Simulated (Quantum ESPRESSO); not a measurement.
Something may be wrong with this Quantum ESPRESSO 7.5 calculation of Al2P.

File pw.in:

```
&CONTROL
  calculation = 'scf'
  prefix = 'pwscf'
  outdir = './tmp'
  pseudo_dir = './pseudo'
  tprnfor = .true.
  tstress = .true.
  disk_io = 'low'
/
&SYSTEM
  ibrav = 0
  nat = 3
  ntyp = 2
  ecutwfc = 45
  ecutrho = 360
  nbnd = 11
  input_dft = 'pbe'
  occupations = 'smearing'
  smearing = 'fd'
  degauss = 0.00999582
  vdw_corr = 'grimme-d3'
  dftd3_version = 3
/
&ELECTRONS
  conv_thr = 6d-10
  electron_maxstep = 80
  mixing_beta = 1.5
  mixing_ndim = 1
/
ATOMIC_SPECIES
Al    26.9815 al_pbesol_v1.uspp.F.UPF
P     30.9738 p_pbesol_v1.5.uspp.F.UPF
CELL_PARAMETERS angstrom
   2.5210420800   -1.6957682000    0.0000000000
   2.5210420800    1.6957682000    0.0000000000
  -0.4832600200    0.0000000000    5.0188744900
ATOMIC_POSITIONS crystal
Al     0.7500000000    0.7500000000    0.7500000000
Al     0.2500000000    0.2500000000    0.2500000000
P      0.5000000000    0.5000000000    0.0000000000
K_POINTS automatic
9 9 6 0 0 0
```

Potentials or basis: GBRV 1.5 PBEsol.

Command:

```console
$ OMP_NUM_THREADS=1 pw.x -in pw.in > pw.out
```

pw.out:

```text
This program is part of the open-source Quantum ESPRESSO suite
     for quantum simulation of materials; please cite
         "P. Giannozzi et al., J. Phys.:Condens. Matter 21 395502 (2009);
         "P. Giannozzi et al., J. Phys.:Condens. Matter 29 465901 (2017);
         "P. Giannozzi et al., J. Chem. Phys. 152 154105 (2020);
     in publications or presentations arising from this work. More details at

     IMPORTANT: XC functional enforced from input :
     Exchange-correlation= PBE
                           (   1   4   3   4   0   0   0)
     Any further DFT definition will be discarded
     Please, verify this is what you really want

     Message from routine setup:
     using ibrav=0 with symmetry is DISCOURAGED, use correct ibrav instead

     G-vector sticks info
     --------------------
     sticks:   dense  smooth     PW     G-vecs:    dense   smooth      PW
     Sum         883     437    137                33497    11825    2143

     Using Slab Decomposition

     bravais-lattice index     =            0
[... 66 lines left out ...]
     DFT-D3 Dispersion Correction (3-body terms):
     --------------------------------------------
       Reference C6 values for interpolation:

         atom   Coordination number   C6
         Al         0.000          1081.08
         Al         0.965           875.51
         Al         1.931           513.50
         Al         2.915           307.19
         P          0.000           383.38
         P          0.995           361.25
         P          2.010           351.11
         P          2.986           303.38

       Values used:

         atom   Coordination number  R0_AB[au]  C6      C8
         Al         7.537            3.789    307.19  29441.29
         Al         7.537            3.789    307.19  29441.29
         P          7.861            3.309    303.38  16807.02

         Molecular C6 ( Ry / a.u.^6 ) =      2748.49

     number of k points=   140  Fermi-Dirac smearing, width (Ry)=  0.0100

     Number of k-points >= 100: set verbosity='high' to print them.

     Dense  grid:    33497 G-vectors     FFT dimensions: (  36,  36,  60)

     Smooth grid:    11825 G-vectors     FFT dimensions: (  25,  25,  45)

     Initial potential from superposition of free atoms

     starting charge      10.9951, renormalised to      11.0000
     Starting wfcs are   12 randomized atomic wfcs

     Self-consistent Calculation

     iteration #  1     ecut=    45.00 Ry     beta= 1.50
     Davidson diagonalization with overlap
     ethr =  1.00E-02,  avg # of iterations =  5.8

     negative rho (up, down):  5.635E-03 0.000E+00
[... 433 lines left out ...]
     total energy              =     -21.32573082 Ry
     estimated scf accuracy    <      32.18792522 Ry

     iteration # 60     ecut=    45.00 Ry     beta= 1.50
     Davidson diagonalization with overlap
```

Question: How did it end, and where is the flaw?

Answer: The run was cut off at its time limit. The input holds a flaw that was put in on purpose: mixing far too strong (mixing_beta = 1.5; mixing_ndim = 1).

The Quantum ESPRESSO run behind this (3 atoms in its input) was stopped at its time limit after 3.3 min of wall time on one thread of Intel Xeon Platinum 8488C (Sapphire Rapids). The host was shared, so the time is rough.
